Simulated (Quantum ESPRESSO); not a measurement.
# ZnS (F-43m): phonons by linear response, part 2 of 5

How does ZnS (F-43m) vibrate, and is this structure a minimum?

Quantum ESPRESSO 7.5; DFT LDA, scalar-relativistic, plane waves, PseudoDojo norm-conserving pseudopotentials.

So far. Step 2 (A probe with smearing): A gap of 1.9 eV opens on this mesh, so the crystal is taken as an insulator; the start stands at -4.4 GPa. Step 4 (Self-consistent run for the response): The cell stands at -0.001 GPa, close enough for phonons.

The database entry behind the starting cell differs from later determinations by our own check (about 0.1 % short), so it need not match the best structure at ambient conditions.

## 5. Linear response on the mesh

Linear response treats each wavevector in the unit cell, with no supercell; the 2×2×2 mesh fixes the range of the force constants to be had.

Contents of ph.in:

```
phonons
 &inputph
    prefix='x',
    outdir='./tmp',
    fildyn='x.dyn',
    tr2_ph=1.0d-18,
    epsil=.true.,
    ldisp=.true.,
    nq1=2,
    nq2=2,
    nq3=2,
 /
```

The run is started by

```bash
> OMP_NUM_THREADS=1 mpirun -n 4 ph.x -nk 4 -in ph.in > ph.out
```

Numbers of over 12 decimals in the logs are rounded to 6 here.

Log:

```text
[banners, grids, parts of the stress and lines that vanish by symmetry left out]
[banner, memory and clock lines left out]
Program PHONON v.7.5

     ./tmp/x.save/

     IMPORTANT: XC functional enforced from input :
     Exchange-correlation= PW
                           (   1   4   0   0   0   0   0)
     Any further DFT definition will be discarded
     Please, verify this is what you really want

     G-vector sticks info

     Reading collected, re-writing distributed wavefunctions in ./tmp/

     Dynamical matrices for ( 2, 2, 2)  uniform grid of q-points
     (   3 q-points):
       N         xq(1)         xq(2)         xq(3)
       1   0.000000000   0.000000000   0.000000000
       2   0.500000000  -0.500000000   0.500000000
       3   0.000000000  -1.000000000   0.000000000

     Number and degeneracy of irreps per q-point
       N         xq(1)         xq(2)         xq(3)   N irreps
       1   0.000000000   0.000000000   0.000000000       2
        3   3
       2   0.500000000  -0.500000000   0.500000000       4
        1   1   2   2
       3   0.000000000  -1.000000000   0.000000000       4
        1   1   2   2

     Calculation of q =    0.0000000   0.0000000   0.0000000

     phonons

     bravais-lattice index     =            2
     lattice parameter (alat)  =      10.0108  a.u.
     unit-cell volume          =     250.8100 (a.u.)^3
     number of atoms/cell      =            2
     number of atomic types    =            2
     kinetic-energy cut-off    =      92.0000  Ry
     charge density cut-off    =     368.0000  Ry
     convergence threshold     =      1.0E-18
     beta                      =       0.7000
     number of iterations used =            4
     Exchange-correlation= PW
                           (   1   4   0   0   0   0   0)

     celldm(1)=   10.01079  celldm(2)=    0.00000  celldm(3)=    0.00000
     celldm(4)=    0.00000  celldm(5)=    0.00000  celldm(6)=    0.00000

     crystal axes: (cart. coord. in units of alat)
               a(1) = ( -0.5000  0.0000  0.5000 )
               a(2) = (  0.0000  0.5000  0.5000 )
               a(3) = ( -0.5000  0.5000  0.0000 )

     reciprocal axes: (cart. coord. in units 2 pi/alat)
               b(1) = ( -1.0000 -1.0000  1.0000 )
               b(2) = (  1.0000  1.0000  1.0000 )
               b(3) = ( -1.0000  1.0000 -1.0000 )

     Atoms inside the unit cell:

     Cartesian axes

     site n.  atom      mass           positions (alat units)
        1  Zn     65.3800   tau(    1) = (   -0.25000    0.25000    0.25000  )
        2  S      32.0600   tau(    2) = (    0.00000    0.00000    0.00000  )

     Computing dynamical matrix for
                    q = (   0.0000000   0.0000000   0.0000000 )

     25 Sym.Ops. (with q -> -q+G )

     G cutoff =  934.1674  (  29939 G-vectors)     FFT grid: ( 45, 45, 45)
     number of k points=    47

     PseudoPot. # 1 for Zn read from file:
     ./pseudo/Zn.upf
     Pseudo is Norm-conserving + core correction, Zval = 20.0

     PseudoPot. # 2 for S  read from file:
     ./pseudo/S.upf
     Pseudo is Norm-conserving + core correction, Zval =  6.0

     Mode symmetry, T_d (-43m)  point group:

     Electric field:
     Dielectric constant
     Born effective charges in two ways

     Atomic displacements:
     There are    2 irreducible representations

     Representation     1      3 modes -  To be done

     Representation     2      3 modes -  To be done

     Alpha used in Ewald sum =   2.8000

     Electric Fields Calculation

      iter #   1   av.it.:   8.7
      thresh= 1.000E-02 alpha_mix =  0.700 |ddv_scf|^2 =  6.671E-08

      [... iterations left out ...]
      iter #   8   av.it.:  18.5
      thresh= 2.842E-10 alpha_mix =  0.700 |ddv_scf|^2 =  3.786E-20

     End of electric fields calculation

          Dielectric constant in cartesian axis

          (       6.253084082       0.000000000       0.000000000 )
          (       0.000000000       6.253084082       0.000000000 )
          (       0.000000000       0.000000000       6.253084082 )

          Effective charges (d Force / dE) in cartesian axis without acoustic sum rule applied (asr)

           atom    1  Zn    Mean Z*:        1.90829
      Ex  (        1.90829        0.00000        0.00000 )
      Ey  (        0.00000        1.90829       -0.00000 )
      Ez  (        0.00000       -0.00000        1.90829 )
           atom    2  S     Mean Z*:       -1.91235
      Ex  (       -1.91235       -0.00000        0.00000 )
      Ey  (       -0.00000       -1.91235        0.00000 )
      Ez  (        0.00000        0.00000       -1.91235 )

          Effective charges Sum: Mean:       -0.00406
             -0.00406        0.00000        0.00000
              0.00000       -0.00406       -0.00000
              0.00000       -0.00000       -0.00406

          Effective charges (d Force / dE) in cartesian axis with asr applied:
           atom    1  Zn    Mean Z*:        1.91032
      E*x (        1.91032        0.00000        0.00000 )
      E*y (        0.00000        1.91032       -0.00000 )
      E*z (        0.00000       -0.00000        1.91032 )
           atom    2  S     Mean Z*:       -1.91032
      E*x (       -1.91032       -0.00000       -0.00000 )
      E*y (       -0.00000       -1.91032        0.00000 )
      E*z (       -0.00000        0.00000       -1.91032 )

     Representation #   1 modes #   1   2   3

     Self-consistent Calculation

      iter #   1   av.it.:   8.7
      thresh= 1.000E-02 alpha_mix =  0.700 |ddv_scf|^2 =  1.125E-07

      [... iterations left out ...]
      iter #   8   av.it.:  18.5
      thresh= 2.053E-10 alpha_mix =  0.700 |ddv_scf|^2 =  2.543E-20

     End of self-consistent calculation

     Convergence has been achieved

     Representation #   2 modes #   4   5   6

     Self-consistent Calculation

      iter #   1   av.it.:  13.2
      thresh= 1.000E-02 alpha_mix =  0.700 |ddv_scf|^2 =  1.017E-05

      [... iterations left out ...]
      iter #   9   av.it.:  18.5
      thresh= 1.371E-10 alpha_mix =  0.700 |ddv_scf|^2 =  1.235E-20

     End of self-consistent calculation

     Convergence has been achieved

     Number of q in the star =    1
     List of q in the star:
          1   0.000000000   0.000000000   0.000000000

          Dielectric constant in cartesian axis

          (       6.253084082       0.000000000       0.000000000 )
          (       0.000000000       6.253084082       0.000000000 )
          (       0.000000000       0.000000000       6.253084082 )

          Effective charges (d Force / dE) in cartesian axis without acoustic sum rule applied (asr)

           atom    1  Zn    Mean Z*:        1.90829
      Ex  (        1.90829        0.00000        0.00000 )
      Ey  (        0.00000        1.90829       -0.00000 )
      Ez  (        0.00000       -0.00000        1.90829 )
           atom    2  S     Mean Z*:       -1.91235
      Ex  (       -1.91235       -0.00000        0.00000 )
      Ey  (       -0.00000       -1.91235        0.00000 )
      Ez  (        0.00000        0.00000       -1.91235 )

          Effective charges Sum: Mean:       -0.00406
             -0.00406        0.00000        0.00000
              0.00000       -0.00406       -0.00000
              0.00000       -0.00000       -0.00406

          Effective charges (d Force / dE) in cartesian axis with asr applied:
           atom    1  Zn    Mean Z*:        1.91032
      E*x (        1.91032        0.00000        0.00000 )
      E*y (        0.00000        1.91032       -0.00000 )
      E*z (        0.00000       -0.00000        1.91032 )
           atom    2  S     Mean Z*:       -1.91032
      E*x (       -1.91032       -0.00000       -0.00000 )
      E*y (       -0.00000       -1.91032        0.00000 )
      E*z (       -0.00000        0.00000       -1.91032 )

          Effective charges (d P / du) in cartesian axis

           atom      1Zn
      Px  (        1.90829       -0.00000        0.00000 )
      Py  (       -0.00000        1.90829        0.00000 )
      Pz  (       -0.00000        0.00000        1.90829 )
           atom      2S
      Px  (       -1.91235       -0.00000       -0.00000 )
      Py  (       -0.00000       -1.91235       -0.00000 )
      Pz  (        0.00000       -0.00000       -1.91235 )

     Diagonalizing the dynamical matrix

     q = (    0.000000000   0.000000000   0.000000000 )

 **************************************************************************
     freq (    1) =      -0.081975 [THz] =      -2.734394 [cm-1]
     freq (    2) =      -0.081975 [THz] =      -2.734394 [cm-1]
     freq (    3) =      -0.081975 [THz] =      -2.734394 [cm-1]
     freq (    4) =       8.729636 [THz] =     291.189318 [cm-1]
     freq (    5) =       8.729636 [THz] =     291.189318 [cm-1]
     freq (    6) =       8.729636 [THz] =     291.189318 [cm-1]
 **************************************************************************

     Mode symmetry, T_d (-43m)  point group:

     freq (   1-   3) =         -2.7  [cm-1]   --> T_2  G_15 P_4   I+R
     freq (   4-   6) =        291.2  [cm-1]   --> T_2  G_15 P_4   I+R

     Calculation of q =    0.5000000  -0.5000000   0.5000000
     [... set-up and bands at k+q left out ...]

     Mode symmetry, C_3v (3m)   point group:

     Atomic displacements:
     There are    4 irreducible representations

     Representation     1      1 modes -  To be done

     Representation     2      1 modes -  To be done

     Representation     3      2 modes -  To be done

     Representation     4      2 modes -  To be done

     Message from routine init_vloc:
     Interpolation table for Vloc re-allocated

     Alpha used in Ewald sum =   2.8000

     Representation #   1 mode #   1

     Self-consistent Calculation

      iter #   1   av.it.:  13.6
      thresh= 1.000E-02 alpha_mix =  0.700 |ddv_scf|^2 =  7.681E-04

      [... iterations left out ...]
      iter #  14   av.it.:  16.6
      thresh= 1.504E-10 alpha_mix =  0.700 |ddv_scf|^2 =  2.308E-20

     End of self-consistent calculation

     Convergence has been achieved

     Representation #   2 mode #   2

     Self-consistent Calculation

[...]
[... iterations left out ...]
[...]
End of self-consistent calculation

     Convergence has been achieved

     Representation #   3 modes #   3   4

     Self-consistent Calculation

[...]
[... iterations left out ...]
[...]
End of self-consistent calculation

     Convergence has been achieved

     Representation #   4 modes #   5   6

     Self-consistent Calculation

[...]
[... iterations left out ...]
[...]
End of self-consistent calculation

     Convergence has been achieved

     Number of q in the star =    4
     List of q in the star:
          1   0.500000000  -0.500000000   0.500000000
          2  -0.500000000   0.500000000   0.500000000
          3   0.500000000   0.500000000  -0.500000000
          4  -0.500000000  -0.500000000  -0.500000000

     Diagonalizing the dynamical matrix

     q = (    0.500000000  -0.500000000   0.500000000 )

 **************************************************************************
     freq (    1) =       2.066203 [THz] =      68.921118 [cm-1]
     freq (    2) =       2.066203 [THz] =      68.921118 [cm-1]
     freq (    3) =       5.968388 [THz] =     199.084011 [cm-1]
     freq (    4) =       9.155851 [THz] =     305.406319 [cm-1]
     freq (    5) =       9.155851 [THz] =     305.406319 [cm-1]
     freq (    6) =      10.374535 [THz] =     346.057227 [cm-1]
 **************************************************************************

     Mode symmetry, C_3v (3m)   point group:

     freq (   1-   2) =         68.9  [cm-1]   --> E    L_3
     freq (   3-   3) =        199.1  [cm-1]   --> A_1  L_1
     freq (   4-   5) =        305.4  [cm-1]   --> E    L_3
     freq (   6-   6) =        346.1  [cm-1]   --> A_1  L_1

     Calculation of q =    0.0000000  -1.0000000   0.0000000
     [... set-up and bands at k+q left out ...]

     Mode symmetry, D_2d (-42m) point group:

     Atomic displacements:
     There are    4 irreducible representations

     Representation     1      1 modes -  To be done

     Representation     2      1 modes -  To be done

     Representation     3      2 modes -  To be done

     Representation     4      2 modes -  To be done

     Alpha used in Ewald sum =   2.8000

     Representation #   1 mode #   1

     Self-consistent Calculation

[...]
[... iterations left out ...]
[...]
End of self-consistent calculation

     Convergence has been achieved

     Representation #   2 mode #   2

     Self-consistent Calculation

[...]
[... iterations left out ...]
[...]
End of self-consistent calculation

     Convergence has been achieved

     Representation #   3 modes #   3   4

     Self-consistent Calculation

      iter #   1   av.it.:   9.0
      thresh= 1.000E-02 alpha_mix =  0.700 |ddv_scf|^2 =  7.354E-07

      [... iterations left out ...]
      iter #   8   av.it.:  18.1
      thresh= 2.593E-10 alpha_mix =  0.700 |ddv_scf|^2 =  1.495E-19

     End of self-consistent calculation

     Convergence has been achieved

     Representation #   4 modes #   5   6

     Self-consistent Calculation

      iter #   1   av.it.:  13.3
      thresh= 1.000E-02 alpha_mix =  0.700 |ddv_scf|^2 =  3.740E-05

      [... iterations left out ...]
      iter #   9   av.it.:  17.4
      thresh= 2.029E-10 alpha_mix =  0.700 |ddv_scf|^2 =  1.562E-20

     End of self-consistent calculation

     Convergence has been achieved

     Number of q in the star =    3
     List of q in the star:
          1   0.000000000  -1.000000000   0.000000000
          2   0.000000000   0.000000000  -1.000000000
          3  -1.000000000   0.000000000   0.000000000

     Diagonalizing the dynamical matrix

     q = (    0.000000000  -1.000000000   0.000000000 )

 **************************************************************************
     freq (    1) =       2.777043 [THz] =      92.632178 [cm-1]
     freq (    2) =       2.777043 [THz] =      92.632178 [cm-1]
     freq (    3) =       6.517404 [THz] =     217.397195 [cm-1]
     freq (    4) =       9.728139 [THz] =     324.495783 [cm-1]
     freq (    5) =       9.728139 [THz] =     324.495783 [cm-1]
     freq (    6) =      10.023000 [THz] =     334.331292 [cm-1]
 **************************************************************************

     Mode symmetry, D_2d (-42m) point group:

     freq (   1-   2) =         92.6  [cm-1]   --> E    X_5  W_3
     freq (   3-   3) =        217.4  [cm-1]   --> A_1  X_1  W_1
     freq (   4-   5) =        324.5  [cm-1]   --> E    X_5  W_3
     freq (   6-   6) =        334.3  [cm-1]   --> B_2  X_3  W_2
```

Run time: 28 min. Hardware: 4 MPI ranks of Intel Xeon Platinum 8375C at 2.90GHz (Ice Lake), shared host; 1.9 h of CPU time.

Read from the output:

```yaml
miss_of_the_charge_sum_rule: 0.004060 e
largest_acoustic_frequency_at_the_zone_centre_before_the_sum_rule: -2.73 cm⁻¹
highest_optical_zone_centre_mode_no_lo_to_term: 291.2 cm⁻¹
lowest_optical_zone_centre_mode: 291.2 cm⁻¹
mean_high_frequency_dielectric_constant: 6.253
largest_born_charge_in_size_third_of_the_trace: 1.912 e
lowest_mode_on_the_q_mesh_acoustic_ones_at_the_zone_centre_apart: 68.92 cm⁻¹
```

Frequencies (cm⁻¹) at each irreducible wavevector; negative means imaginary. Frequencies by wavevector:

| q (fractions) | star | mode 1 | mode 2 | mode 3 | mode 4 | mode 5 | mode 6 |
| --- | --- | --- | --- | --- | --- | --- | --- |
| 0 0 0 | 1 | -2.73 | -2.73 | -2.73 | 291.2 | 291.2 | 291.2 |
| 0 0 -0.5 | 4 | 68.92 | 68.92 | 199.1 | 305.4 | 305.4 | 346.1 |
| 0 -0.5 -0.5 | 3 | 92.63 | 92.63 | 217.4 | 324.5 | 324.5 | 334.3 |

Born charge (rows field, columns displacement), before the sum rule (e), principal values of the symmetric part by kind of site:

| atom | atoms with these values | low | middle | high | mean |
| --- | --- | --- | --- | --- | --- |
| Zn1 | 1 | 1.91 | 1.91 | 1.91 | 1.91 |
| S2 | 1 | -1.91 | -1.91 | -1.91 | -1.91 |

In full for S2:

```
-1.91  0.00  0.00
 0.00 -1.91  0.00
 0.00  0.00 -1.91
```

High-frequency dielectric tensor:

```
6.25 0.00 0.00
0.00 6.25 0.00
0.00 0.00 6.25
```

The acoustic modes at Γ come out as far as 2.7 cm⁻¹ from zero, where they should vanish, a small numerical error; the Born charges miss their sum rule by 0.0041 e, which is good.

## 6. Force constants in real space

The dynamical matrices of the mesh are Fourier-transformed to force constants in real space, after the long-range dipole part is taken out.

Contents of q2r.in:

```
 &input
    fildyn='x.dyn',
    zasr='simple',
    flfrc='x.fc',
 /
```

The run is started by

```bash
> q2r.x < q2r.in > q2r.out
```

Log:

```text
[banners, grids, parts of the stress and lines that vanish by symmetry left out]
[banner, memory and clock lines left out]
Program Q2R v.7.5

  reading grid info from file x.dyn0

  reading force constants from file x.dyn1
 macroscopic fields = T
   6.25308   0.00000   0.00000
   0.00000   6.25308   0.00000
[...]
na=            1
[...]
na=            2
[...]
-0.00000  -1.91235   0.00000
   0.00000   0.00000  -1.91235
  alpha Ewald:    2.538498
  nqs=            1
 q=   0.00000000  0.00000000  0.00000000
  reading force constants from file x.dyn2
  alpha Ewald:    2.538498
  nqs=            4
 q=   0.50000000 -0.50000000  0.50000000
[...]
reading force constants from file x.dyn3
  alpha Ewald:    2.538498
  nqs=            3
[...]
q=   0.00000000  0.00000000 -1.00000000
 q=  -1.00000000  0.00000000  0.00000000

      q-space grid ok, #points =    8

      fft-check success (sum of imaginary terms < 10^-12)
```

Wall time 0.64 s (1 thread).

## 7. Interpolated phonon bands

From the force constants any wavevector is cheap; points of the mesh come back as solved, but for the sum rule and, in polar crystals, the LO-TO term at Γ; the rest is interpolation.

Contents of matdyn.in:

```
 &input
    asr='simple',
    flfrc='x.fc',
    flfrq='x.freq',
    flvec='x.modes',
    q_in_band_form=.true.,
    q_in_cryst_coord=.true.,
 /
8
  0.0000000   0.0000000   0.0000000  12  ! GAMMA
 -0.0000000   0.5000000   0.5000000  12  ! X
  0.0000000   0.6250000   0.3750000   1  ! U
 -0.3750000   0.3750000  -0.0000000  12  ! K
  0.0000000   0.0000000   0.0000000  12  ! GAMMA
 -0.0000000   0.5000000  -0.0000000  12  ! L
 -0.2500000   0.5000000   0.2500000  12  ! W
 -0.0000000   0.5000000   0.5000000   1  ! X
```

The run is started by

```bash
> matdyn.x -in matdyn.in > matdyn.out
```

Log:

```text
[banner, memory and clock lines left out]
Program MATDYN v.7.5

 mass for atomic type   1 not given; uses mass from file x.fc
 mass for atomic type   2 not given; uses mass from file x.fc
```

Wall time 0.63 s (1 thread).

Read from the output:

```
lowest frequency on the path : 0 cm⁻¹
```

Matdyn.x, sum rule simple. The phonon branches at the labelled points (cm⁻¹):

| point | branch 1 | branch 2 | branch 3 | branch 4 | branch 5 | branch 6 |
| --- | --- | --- | --- | --- | --- | --- |
| Γ | 0 | 0 | 0 | 291 | 291 | 347 |
| halfway | 68 | 68 | 150 | 306 | 306 | 342 |
| X | 93 | 93 | 217 | 324 | 324 | 334 |
| halfway | 92 | 107 | 212 | 323 | 323 | 336 |
| U | 88 | 131 | 197 | 319 | 319 | 339 |
| jump to K | 88 | 131 | 197 | 319 | 319 | 339 |
| halfway | 57 | 98 | 147 | 300 | 310 | 341 |
| Γ | 0 | 0 | 0 | 291 | 291 | 347 |
| halfway | 50 | 50 | 144 | 298 | 298 | 346 |
| L | 69 | 69 | 199 | 305 | 305 | 346 |
| halfway | 83 | 120 | 189 | 312 | 314 | 342 |
| W | 106 | 132 | 190 | 314 | 327 | 337 |
| halfway | 100 | 111 | 206 | 319 | 326 | 336 |
| X | 93 | 93 | 217 | 324 | 324 | 334 |

The phonon branches as a text plot (rows in cm⁻¹):

```
    340 |********************************************************
    326 |         ********                             **********
    311 |      ***        ********              **************
    297 |******                *****************
    282 |
    268 |
    253 |
    239 |
    224 |            *
    210 |          ** ***                                    ****
    195 |         *      ***                    *******  ****
    181 |        *          **                **       **
    166 |       *             **             *
    152 |      *                *
    138 |                 ****              *          *****
    123 |     *          *    *  *         *          *     *
    109 |    *         **      *  *       *          *   ******
     94 |          *******      *                   *  **    ****
     80 |   *   ***       ****   * *     *         ****
     65 |     **              **  * *         ******
     51 |  * *                  ** *    *  ***
     36 |   *                     *****   *
     22 | **                        *** **
      7 |**                          ***
         Γ           X  U|K            Γ         L        W     X
```

All branches are real along the path.

(Part 2 of 5 ends here.)

[Host names and launcher messages were left out of these logs when they were recorded.]

[Logs are printed without paths, hosts, clocks, repeated set-up lines and the standing remarks that a program may print on its own settings, such as how far it seeks lower states.]

[Hosts, paths, dates, database ids (printed as entryN), source tags and the programs' standing remarks are cut or masked in the printed files.]
